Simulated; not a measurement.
Relaxing CsNb

These are results of DFT PBE, scalar-relativistic, plane waves, PAW, not measurements. Cutoff 420 eV, Γ-centred k mesh, Gaussian smearing, no spin polarisation in the final step.

CsNb was placed on the FeB structure type (Pnma, No. 62), with Cs in place of Fe, Nb in place of B, at a guessed volume.

```
CELL_PARAMETERS angstrom
8.65915 0.00000 0.00000
0.00000 4.64237 0.00000
0.00000 0.00000 6.38681
ATOMIC_POSITIONS crystal
Cs 0.18000 0.25000 0.12500
Cs 0.82000 0.75000 0.87500
Cs 0.32000 0.75000 0.62500
Cs 0.68000 0.25000 0.37500
Nb 0.03600 0.25000 0.61000
Nb 0.96400 0.75000 0.39000
Nb 0.46400 0.75000 0.11000
Nb 0.53600 0.25000 0.89000
```

Cell and atoms relax at zero pressure; the relaxation can't lower the symmetry of the start. After a coarse first stage the cell is made exact in the group found at 0.06 Å.

The zero of energy is the elements' standard structures at the same level; no fitted shifts are applied.

Question: Describe the relaxed structure.

Answer: It keeps Pnma (No. 62), but not the shape of the type it started on. Conventional cell: a = 12.044 Å, b = 4.204 Å, c = 7.724 Å. Cs has 7 Nb at 4.14–4.46 Å, 2 Cs at 4.20 Å and 6 Cs at 4.73–4.92 Å; around Nb lie 2 Nb at 2.34 Å.

```xyz
8
Lattice="12.0439 0.0000 0.0000 0.0000 4.2043 0.0000 0.0000 0.0000 7.7240" Properties=species:S:1:pos:R:3 pbc="T T T"
Cs    2.1382    1.0511    0.6222
Cs    9.9057    3.1532    7.1018
Cs    3.8838    3.1532    4.4842
Cs    8.1601    1.0511    3.2398
Nb    0.1439    1.0511    4.3584
Nb   11.9000    3.1532    3.3656
Nb    5.8781    3.1532    0.4964
Nb    6.1658    1.0511    7.2276
```

Question: What are its volume, energy, density and gap?

Answer: The volume per atom is 48.89 Å³, the density is 3.83 g/cm³ and the energy over the elements is 1.43 eV/atom. The gap on the 4×10×6 mesh is 0 eV (a metal).

The final run used a 4×10×6 mesh on its 8-atom cell and 0.10 eV smearing. The k mesh leaves about 4 meV/atom of noise in metals. Symmetry constrained the relaxation, so the result can be a saddle point.

Cost: 3 runs of about 16 core-minutes in all, on Intel Xeon Platinum 8375C (Ice Lake) (shared hosts).